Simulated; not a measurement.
CuO:

```
CELL_PARAMETERS angstrom
3.17550 0.00000 0.00000
0.00000 3.17550 0.00000
0.00000 0.00000 4.64953
ATOMIC_POSITIONS crystal
Cu 0.00000 0.00000 0.00000
Cu 0.50000 0.50000 0.00000
O 0.50000 0.00000 0.26700
O 0.00000 0.50000 0.73300
```

The cell was built by a generator and needn't be a form met in nature.

| Item | Value |
| --- | --- |
| Program | unnamed code |
| Task | relaxation of cell and atoms |
| Functional | LDA |
| Potentials or basis | all-electron LAPW, scalar-relativistic |
| Basis error allowed | 0.002 eV/atom |
| k mesh | 6 × 6 × 5 |
| Occupations | fermi-dirac, width 0.05 eV |
| Spin | no spin polarisation |

At the start: volume 11.72 Å³/atom.

Q: How do energy, volume and symmetry change on relaxing?

A: Over 19 steps the energy falls by 692.5 meV/atom and the volume is 11.19 Å³/atom (-4.5 %); space group P4/mmm (No. 123, to 0.05 Å).

The path:
```tsv
step	energy change (eV)	largest force (eV/Å)	volume (Å³)
1	0.0000	1.6883	46.88
2	-0.5284	1.3730	47.20
3	-1.0401	0.8596	47.47
4	-1.4642	0.6781	48.73
5	-1.6893	0.6281	47.83
6	-1.9460	0.7690	46.52
7	-2.2455	0.9377	45.06
8	-2.5584	0.8018	43.03
9	-2.7070	0.3594	43.30
10	-2.7208	0.0105	42.79
11	-2.7607	0.0217	45.57
12	-2.7628	0.0149	45.09
13	-2.7634	0.0086	45.06
14	-2.7639	0.0035	44.94
15	-2.7640	0.0001	44.98
16	-2.7640	0.0000	44.91
17	-2.7701	0.0000	44.91
18	-2.7702	0.0000	44.77
19	-2.7702	0.0000	44.77
```

Final structure:
```cif
data_structure
_symmetry_space_group_name_H-M 'P 1'
_symmetry_Int_Tables_number 1
_cell_length_a 3.7954
_cell_length_b 3.7954
_cell_length_c 3.1077
_cell_angle_alpha 90.000
_cell_angle_beta 90.000
_cell_angle_gamma 90.000
_cell_volume 44.77
loop_
_atom_site_label
_atom_site_type_symbol
_atom_site_fract_x
_atom_site_fract_y
_atom_site_fract_z
_atom_site_occupancy
Cu1 Cu 0.00000 0.00000 0.00000 1
Cu2 Cu 0.50000 0.50000 0.00000 1
O1 O 0.50000 0.00000 0.99996 1
O2 O 0.00000 0.50000 0.00004 1
```

Caveat: the k mesh is thin for a metal, which can move the energy by tens of meV per atom; the run has no spin polarisation.

Cost: the LDA cell relaxation behind this (4 atoms in its input) needed 3 min of wall time on 2 threads of Arm Neoverse V1, with a peak memory of 0.44 GiB. The command was `dft run input.yaml --threads 2 --pin off --max-ram 6144MiB --backend cpu --events-out ev --progress --plain --runs-dir out`. The host was shared with other jobs. The program was a development build.
